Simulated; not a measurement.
# YSi2 (MoSi2 type): equation of state

One table from this session's results is given with a row withheld; the runs are named, their logs left out.

Program: an electronic-structure code. Level of theory: DFT PBE, scalar-relativistic, plane waves, PAW. These are calculated values, not measurements.

1 further run of the same task is left out (it didn't finish).

## The starting structure

The structure is tetragonal, space group I4/mmm (No. 139). The conventional cell has a = 3.393 Å, b = 3.393 Å, c = 9.956 Å, α = 90.00°, β = 90.00°, γ = 90.00°. Y (site symmetry 4/mmm) is surrounded by 10 Si at 2.95 to 3.14 Å. Around Si (site symmetry 4mm) lie 4 Si at 2.57 Å and 5 Y at 2.95 to 3.14 Å.

Structure file:

```cif
data_structure
_symmetry_space_group_name_H-M 'P 1'
_symmetry_Int_Tables_number 1
_cell_length_a 5.5260
_cell_length_b 5.5260
_cell_length_c 5.5260
_cell_angle_alpha 144.244
_cell_angle_beta 144.244
_cell_angle_gamma 51.463
_cell_volume 57.30
loop_
_atom_site_label
_atom_site_type_symbol
_atom_site_fract_x
_atom_site_fract_y
_atom_site_fract_z
_atom_site_occupancy
Y1 Y 0.00000 0.00000 0.00000 1
Si1 Si 0.29628 0.29628 0.00000 1
Si2 Si 0.70372 0.70372 0.00000 1
```

An earlier run at PBE left this cell at 19.101 Å³/atom and 0.00 GPa (14×14×14 mesh).

Volume factors to run: 0.980, 1.020, 0.960, 1.040, 1.070, 1.100, 0.945.

The first run:

input.yaml reads:

```yaml
crystal:
  lattice:
    - [-1.6850441996, 1.6850441996, 4.9445892051]
    - [1.6850441996, -1.6850441996, 4.9445892051]
    - [1.6850441996, 1.6850441996, -4.9445892051]
  atoms:
    - { symbol: "Y", position: [0.0, 0.0, 0.0] }
    - { symbol: Si, position: [0.2962824567, 0.2962824567, 0.0] }
    - { symbol: Si, position: [0.7037175433, 0.7037175433, 0.0] }
basis:
  ecutwfc: 420
  ecutrho_ratio: 4
kpoints:
  mp_grid: { grid: [14, 14, 14] }
hamiltonian:
  xc: pbe
scf:
  occupations: { method: gaussian, width: 0.05 }
output:
  forces: true
  stress: true
  eigenvalues: true
relax:
  f_tol: 0.01
  max_steps: 40
  cell: { stress_tol: 0.1, fix: [volume] }
```

The run is started by

```sh
dft run input.yaml --threads 2 --pin off --max-ram 2662MiB --backend cpu --events-out ev --progress --plain --runs-dir out
```

Among the steps run: Scaling the volume by 0.980; Volume × 1.020; Scaling the volume by 0.960; Scaling the volume by 1.040; At 1.070 of the relaxed volume; Scaling the volume by 1.100; At 0.945 of the relaxed volume.

One of the session's tables, all rows but one given; the rest of the session is left out.

It belongs to the step «Energy and pressure against volume». 

```
volume (Å³/atom)  energy (meV/atom)  pressure (GPa)
          18.051              16.77            5.38
          18.337               8.64            3.76
          18.719               2.08            1.79
          19.101               0.00            0.00
          19.483               1.96           -1.59
          19.865               7.51           -3.00
          20.439                  ?               ?
          21.012              42.35           -6.55
```

Estimate the missing values for volume (Å³/atom) = 20.439.

Worked estimate for «energy (meV/atom)». A straight line through the neighbours (19.865, 7.51) and (21.012, 42.35) gives 7.51 + (42.35 − 7.51) × (20.439 − 19.865) / (21.012 − 19.865) = 24.95; a parabola fitted to 3 rows on both sides gives 21.54.

As computed: energy (meV/atom): 21.76; pressure (GPa): -4.92. In «energy (meV/atom)» the line misses by +3.19 and the parabola by -0.22.

Wall time of the runs with 3 atoms in the input, where recorded: PBE fixed-volume relaxation (7 runs), 19 to 21 s each; PBE single point, 36 s. They ran on 2 threads of Arm Neoverse V2. The times give a sense of scale, and aren't a controlled comparison. The hosts were shared with other jobs. The program was a development build.
